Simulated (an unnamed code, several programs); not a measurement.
CsCl built on the NiAs prototype, relaxed with r2SCAN in the unnamed code (plane waves, PAW): it is hexagonal, P6_3/mmc (No. 194); conventional cell a = 4.817 Å, c = 8.514 Å, 42.77 Å³ an atom. Around Cs lie 6 Cl at 3.50 Å; around Cl lie 6 Cs at 3.50 Å. The cell was then scaled with its shape and fractional coordinates held, which makes it stiffer than a relaxed compression. Simulation only: spin-unpolarised, and no claim that this is the phase found in nature.

```
V (Å³/atom)  E (meV/atom)
     40.201          8.08
     41.484          1.97
     42.767          0.00
     45.333          5.80
```

Question: Pass a cubic E = c₀ + c₁u + c₂u² + c₃u³, with u = V − 42.446 Å³, through these points.

Answer: c₀ = 0.14, c₁ = -0.789, c₂ = 1.105, c₃ = -0.0529 (meV and Å³).

Question: Where is the minimum, and what bulk modulus follows?

Answer: dE/du = 0 at u = +0.367, so V₀ = 42.81 Å³. B = V₀ d²E/dV² = 42.81 × (2c₂ + 6c₃u) = 42.81 × 2.094 = 90 meV/Å³, and 1 meV/Å³ is 0.16022 GPa: 14 GPa. A third-order Birch-Murnaghan fit to all five points gives 42.82 Å³ and 14 GPa.

Question: Predict the energy and the pressure at the withheld volume, 44.050 Å³.

Answer: With u = +1.604: E ≈ 1.50 meV and P = −dE/dV ≈ -0.38 GPa. The run gives 1.47 meV and, from its stress, -0.37 GPa.

Time and hardware: 5 of the runs behind this (r2SCAN single point; inputs of 4 atoms) needed 5.7 to 6.3 s of wall time each (median 6.1 s), on 2 threads of Arm Neoverse V1. Launch command: `dft run input.yaml --threads 2 --pin off --max-ram 3686MiB --backend cpu --events-out ev --progress --plain --runs-dir out`. The hosts were shared, and the unnamed code was a development build.
